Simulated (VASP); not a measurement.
# Pb: energy along a vibration (SMASS = -2)

Pb, R-3m (no. 166), 2 atoms in the cell. PBE, energy along a line of displacements; PAW potentials Pb_d (PBE set).

Space group without the displacement: Fd-3m (no. 227); Mode: optical mode at Gamma along [111]; Step along the mode (Å): 0.01.

## Input

INCAR:
```
ALGO = Normal
EDIFF = 1E-7
ENCUT = 360
GGA = PE
IBRION = 0
ISMEAR = 1
ISYM = 0
IWAVPR = 11
KPAR = 2
LASPH = T
LCHARG = F
LREAL = F
LWAVE = F
NELMIN = 4
NSW = 9
POTIM = 1
PREC = Accurate
SIGMA = 0.15
SMASS = -2
```

KPOINTS:
```
Automatic mesh
0
Gamma
  10 10 10
  0 0 0
```

POSCAR:
```
Pb
1.0
    0.0000000000      3.4390000555      3.4390000555
    3.4390000555      0.0000000000      3.4390000555
    3.4390000555      3.4390000555      0.0000000000
Pb
2
Direct
    0.7483211682      0.7483211682      0.7483211682
    0.5016788318      0.5016788318      0.5016788318

    0.0028867513   0.0028867513   0.0028867513
   -0.0028867513  -0.0028867513  -0.0028867513
```

Commands:
```
cat potpaw_PBE.64/Pb_d/POTCAR > POTCAR
mpirun -np 2 vasp_std > vasp.out
```

## Result

- Harmonic frequency (THz, negative if unstable): 3.63
- Force constant (eV/Å²): 5.60
- Cubic term (eV/Å³): -2.1
- Quartic term (eV/Å⁴): -16

Energy along the mode:

| Displacement (Å) | Energy (meV) |
|---|---|
| -0.040 | 4.569 |
| -0.030 | 2.560 |
| -0.020 | 1.133 |
| -0.010 | 0.282 |
| 0.000 | 0.000 |
| 0.010 | 0.278 |
| 0.020 | 1.102 |
| 0.030 | 2.453 |
| 0.040 | 4.307 |

OSZICAR:
```
N       E                     dE             d eps       ncg     rms          rms(c)
DAV:   1     0.260983424002E+03    0.26098E+03   -0.11990E+04 18168   0.135E+03
DAV:   2     0.121054303779E+02   -0.24888E+03   -0.24612E+03 18186   0.391E+02
DAV:   3    -0.606304429822E+01   -0.18168E+02   -0.18078E+02 22536   0.136E+02
DAV:   4    -0.655991062043E+01   -0.49687E+00   -0.49609E+00 20758   0.294E+01
DAV:   5    -0.657938425627E+01   -0.19474E-01   -0.19473E-01 22242   0.481E+00    0.150E+00
DAV:   6    -0.655934403040E+01    0.20040E-01   -0.28173E-02 25786   0.239E+00    0.873E-01
DAV:   7    -0.655209673356E+01    0.72473E-02   -0.29887E-02 22956   0.258E+00    0.162E-01
DAV:   8    -0.655327588534E+01   -0.11792E-02   -0.61502E-03 21806   0.105E+00    0.398E-02
DAV:   9    -0.655340692416E+01   -0.13104E-03   -0.55186E-04 20994   0.381E-01    0.281E-02
DAV:  10    -0.655347728516E+01   -0.70361E-04   -0.15913E-04 19028   0.840E-02    0.517E-03
DAV:  11    -0.655348105870E+01   -0.37735E-05   -0.11289E-05 23256   0.445E-02    0.136E-03
DAV:  12    -0.655348113975E+01   -0.81053E-07   -0.76004E-07 16508   0.926E-03
[... left out ...]
[... last step whole ...]
       N       E                     dE             d eps       ncg     rms          rms(c)
DAV:   1    -0.655308073951E+01    0.25160E-02   -0.36140E-01 19436   0.391E+00    0.375E-02
DAV:   2    -0.655373855949E+01   -0.65782E-03   -0.68391E-03 26180   0.982E-01    0.167E-02
DAV:   3    -0.655374227623E+01   -0.37167E-05   -0.74111E-05 25496   0.852E-02    0.115E-02
DAV:   4    -0.655374209760E+01    0.17864E-06   -0.75321E-06 23574   0.417E-02    0.444E-03
DAV:   5    -0.655374280339E+01   -0.70579E-06   -0.15216E-06 24380   0.184E-02    0.115E-03
DAV:   6    -0.655374267866E+01    0.12473E-06   -0.24095E-07  9970   0.774E-03    0.177E-04
DAV:   7    -0.655374270153E+01   -0.22872E-07   -0.48212E-08  9156   0.260E-03
      9 T=  4153. E= -.60168734E+01 F= -.65537427E+01 E0= -.65541807E+01  EK= 0.53687E+00 SP= 0.00E+00 SK= 0.00E+00
```

VASP 6.6.1 took 730 s on 2 cores (Intel Xeon Platinum 8124M @ 3.00GHz (Skylake/Cascade Lake)), a shared host.
